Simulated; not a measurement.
A series in volume per atom on TiO2

All results are calculated (development build). Equation of state of a cubic crystal from periodic Kohn-Sham density functional theory without spin; pressure of the converged LAPW basis.

Cell of the first row (space group Fm-3m, No. 225):
```
CELL_PARAMETERS angstrom
0.00000 2.34910 2.34910
2.34910 0.00000 2.34910
2.34910 2.34910 0.00000
ATOMIC_POSITIONS crystal
Ti 0.00000 0.00000 0.00000
O 0.25000 0.25000 0.25000
O 0.75000 0.75000 0.75000
```

Settings of every row: formula TiO2; structure type fluorite; functional r2SCAN; spin treatment none; k mesh 12x12x12; occupation method fermi-dirac; occupation width 0.1 eV; datasets all-electron LAPW; dirac inner shells no; nucleus point.

Limits: a cubic model structure, not a phase known at ambient conditions.

| row | volume per atom (Å³) | pressure (GPa) | energy above lowest point (meV/atom) |
| --- | --- | --- | --- |
| 1 | 8.642 | 18.794 | 29.66 |
| 2 | 8.923 | 8.171 | 6.2 |
| 3 | 9.205 | ? | ? |
| 4 | 9.487 | -8.585 | 8.5 |
| 5 | 9.769 | -15.149 | 29.53 |

Question: what pressure should row 3 give?

Worked fit of pressure. Take u = (V_r/V)^(2/3) − 1 with V_r = 9.205 Å³ an atom, which is twice the finite (Eulerian) strain; such expansions in the strain, on which the Birch-Murnaghan equation of state is built, carry the rest volume and the bulk modulus. The shown rows have u = 0.04297, 0.02096, -0.01992, -0.03887. Least squares give pressure = −0.8872 + 409.888 × u + 1114.36 × u² GPa; a straight line predicts inner rows, each left out in turn, worse (root mean square 1.1 against 0.06 GPa). The rows lie off it by 0.011, -0.023, 0.025, -0.013 (root mean square 0.019 GPa). The pressure vanishes at u = 0.0022, or V = 9.175 Å³ an atom, and there the bulk modulus at fixed shape and fractions is B = −V dP/dV = (2/3)(1 + u) dP/du = 277 GPa. The withheld row has u = 0, so the fit gives −0.8872 + 409.888 × (0) + 1114.36 × (0)² = -0.887 GPa.

The calculation gave -0.877 GPa. The fit lies 0.010 GPa (1.1 % of the value, 0.029 % of the column's range) below it; its largest miss of a shown row is 0.025 GPa.

The other values of row 3: energy above lowest point 0 meV/atom.
